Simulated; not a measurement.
Cu Kα1 powder pattern (kinematic, no thermal factors).
| 2θ (°) | relative intensity |
| --- | --- |
| 12.64 | 4 |
| 20.64 | 2 |
| 21.98 | 15 |
| 24.27 | 4 |
| 25.44 | 15 |
| 30.33 | 100 |
| 32.98 | 8 |
| 33.86 | 4 |
| 38.57 | 42 |
| 39.99 | 9 |
| 41.98 | 13 |
| 44.83 | 2 |
| 47.88 | 4 |
| 49.73 | 5 |
| 49.83 | 22 |
| 51.62 | 5 |
| 54.99 | 2 |
| 57.35 | 5 |
| 58.31 | 24 |
| 60.59 | 1 |
| 61.62 | 4 |
| 63.09 | 1 |
| 64.73 | 16 |
| 66.79 | 3 |
| 69.52 | 9 |
| 69.78 | 5 |
| 70.73 | 2 |
| 73.56 | 5 |
| 75.09 | 4 |
| 75.35 | 1 |
| 76.44 | 1 |
| 79.36 | 2 |
| 82.09 | 4 |
| 82.43 | 5 |
| 82.67 | 3 |
| 83.83 | 1 |
| 84.89 | 6 |
| 87.75 | 1 |

The pattern is computed from a structure relaxed with DFT PBE, scalar-relativistic, plane waves, PAW. No spin polarisation. Its elements are In, Te.

Give the structure.

In3Te4.
Space group P-62m (No. 189). a = 8.080 Å, b = 8.080 Å, c = 4.301 Å, α = 90.00°, β = 90.00°, γ = 120.00°
```
atom  site  symmetry       x       y       z
  In    3g       m2m  0.6526  0.0000  0.5000
  Te    3f       m2m  0.3694  0.0000  0.0000
  Te    1a      -62m  0.0000  0.0000  0.0000
```

A pattern alone doesn't exclude other cells with like lines; this is the one computed.

The structure comes from a generated guess; another structure or a mixture of phases may lie lower.

Wall times with 7 atoms in the input, where recorded: PBE single point, 3.2 min; PBE cell relaxation, 3.6 min. They ran on one thread of Intel Xeon 6975P-C (Granite Rapids). Launch command: `dft run input.yaml --threads 1 --pin off --max-ram 2560MiB --backend cpu --events-out ev --progress --plain --runs-dir out`. This isn't a like-for-like benchmark. The hosts were shared, so the times are rough. The program was a development build.
